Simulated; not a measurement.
Method: DFT PBE, scalar-relativistic, plane waves, PAW. All cells share a 420 eV cutoff and Γ-centred k meshes spaced at most about 0.3 Å⁻¹ (about 0.25 or finer for metals, 2π included). No spin polarisation.

Temperature and zero-point effects are left out.

Two forms of Si6As were relaxed alike.

A.

```
Si As
1.0
     3.82677    0.00000    0.00000
    -1.91339    3.31408    0.00000
     0.00000    0.00000   24.15497
Si As
12 2
Cartesian
  1.9134 1.1047 17.4095
  1.9134 1.1047 15.0571
  0.0000 0.0000 18.2113
  0.0000 2.2094 6.7454
  0.0000 2.2094 9.0979
  0.0000 0.0000 5.9437
  0.0000 2.2094 23.7521
  0.0000 2.2094 21.3848
  1.9134 1.1047 0.4028
  1.9134 1.1047 2.7702
  0.0000 0.0000 3.5754
  0.0000 0.0000 20.5795
  0.0000 2.2094 13.9988
  1.9134 1.1047 10.1561
```

B.

```
Si As
1.0
    -3.53143    3.53143    2.46157
     3.53143   -3.53143    2.46157
     3.53143    3.53143   -2.46157
Si As
6 1
Direct
  0.75000 0.25000 0.50000
  0.25000 0.75000 0.50000
  0.50000 0.50000 0.50000
  0.00000 0.00000 0.50000
  0.50000 0.00000 0.00000
  0.00000 0.50000 0.00000
  0.00000 0.00000 0.00000
```

Task: Which is lower in energy, and by how much?

Result: A is lower, by 0.39 eV/atom. A has space group P-3m1 (No. 164), 21.9 Å³/atom and a gap of 0.64 eV on its mesh; B has space group I4/mmm (No. 139), 17.5 Å³/atom and no gap. Counting Si atoms around As (those within 1.25 times the shortest such distance or 1.15 times the sum of covalent radii; the shortest distance is added where it is long for a bond), A has As 3 and B has As 8 from 2.8 Å. A holds Si–Si nets (shortest 2.35 Å); B holds Si–Si bonds in all directions (shortest 2.46 Å). Both come from invented guesses.

Weakly bound directions are ill-defined at this level, which has no dispersion term (P-3m1), and this can change margins and order among such cells. Kohn–Sham gaps at this level usually fall short of measured ones. Cells relaxed within their symmetry can be saddle points.
